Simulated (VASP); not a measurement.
# CoO, hyperfine tensors: which settings are enough?

CoO, Fm-3m (no. 225), 2 atoms in the cell. PBE, hyperfine tensors; PAW potentials Co_sv, O (PBE set). VASP 6.6.1.

Wanted: contact field within 0.5 T.

POSCAR:
```
CoO
1.0
    0.0000000000      2.1315000000      2.1315000000
    2.1315000000      0.0000000000      2.1315000000
    2.1315000000      2.1315000000      0.0000000000
Co O
1 1
Direct
    0.0000000000      0.0000000000      0.0000000000
    0.5000000000      0.5000000000      0.5000000000
```

The series start from ENCUT (eV): 600; k mesh: 10 × 10 × 10; EDIFF (eV): 1e-7; ALGO: Normal. Each series keeps the choices made before it, and each single choice may use up half of a tolerance.

## ENCUT (eV)

| ENCUT (eV) | Contact field, largest deviation (T) | SCF iterations |
|---|---|---|
| 400 | 0.11 | 16 |
| 500 | 0.03 | 18 |
| 600 | 0.02 | 17 |
| 700 | 0.00 | 17 |
| 800 | 0.00 | 17 |
| 1000 (reference) | 0.00 | 17 |

Chosen: 400, the loosest value from which every tighter one stays within half of the tolerance.

## k mesh

| k mesh | Contact field, largest deviation (T) | SCF iterations | Time (s) |
|---|---|---|---|
| 4 × 4 × 4 | 8.42 | 20 | 20 |
| 6 × 6 × 6 | 3.07 | 20 | 31 |
| 7 × 7 × 7 | 0.63 | 18 | 20 |
| 8 × 8 × 8 | 1.19 | 17 | 23 |
| 10 × 10 × 10 | 0.49 | 16 | 20 |
| 13 × 13 × 13 | 0.40 | 16 | 27 |
| 16 × 16 × 16 (reference) | 0.00 | 19 | 40 |

Chosen: 16 × 16 × 16; the next looser run is off by more than half of the tolerance, so convergence isn't shown beyond this value.

## EDIFF (eV)

| EDIFF (eV) | Contact field, largest deviation (T) | SCF iterations | Time (s) |
|---|---|---|---|
| 0.0001 | 0.33 | 13 | 29 |
| 1e-5 | 1.70 | 14 | 37 |
| 1e-6 | 0.24 | 15 | 32 |
| 1e-7 | 0.00 | 19 | 40 |
| 1e-8 (reference) | 0.00 | 20 | 38 |

Chosen: 1e-6.

## ALGO

| ALGO | Contact field, largest deviation (T) | SCF iterations | Time (s) |
|---|---|---|---|
| Normal | 0.00 | 15 | 32 |
| Fast | 0.25 | 21 | 52 |
| All | 0.24 | 33 | 85 |

Chosen: Normal; no other choice that stays within half of the tolerance saves 30 % of the time.

## All choices together

| Input | Contact field, largest deviation (T) | Time (s) |
|---|---|---|
| defaults, on a 8 × 8 × 8 mesh (naive) | 4.28 | 13 |
| chosen settings | 0.11 | 32 |
| reference settings throughout | 0.00 | 86 |

The chosen settings stay within the tolerance of the reference run, but the reference itself isn't shown to be converged in: k mesh.

Values of the reference run: Contact field: -28.37, 21.24 T.

## The input

INCAR:
```
  GGA = PE
  PREC = Accurate
  ENCUT = 400
  EDIFF = 1E-6
  LREAL = F
  LASPH = T
  ALGO = Normal
  NELM = 120
  LWAVE = F
  LCHARG = F
  ISMEAR = 0
  SIGMA = 0.02
  ISPIN = 2
  MAGMOM = 2 0
  LORBIT = 11
  LMAXMIX = 4
  LHYPERFINE = T
  NGYROMAG = 10.0771 -5.7742
  KPAR = 2
```

KPOINTS:
```
Automatic mesh
0
Gamma
  16 16 16
  0 0 0
```

Commands:
```
cat potpaw_PBE.64/Co_sv/POTCAR potpaw_PBE.64/O/POTCAR > POTCAR
mpirun -np 2 vasp_std > vasp.out
```

Limits: The run is of a ferromagnetic state, which has no gap here; the crystal's own order may differ; these potentials hold the 3s shell of Co in the valence; contact fields depend strongly on where it sits.

The chosen input took VASP 6.6.1 32 s on 2 cores (Intel Xeon 6975P-C (Granite Rapids)), a shared host.

## An input that fails: threshold far too loose

It runs to its end, but against the unchanged starting input it is off by 3.31 T in the contact field.

Changes against the starting input:
```
- EDIFF = 1e-07
+ EDIFF = 0.01
```
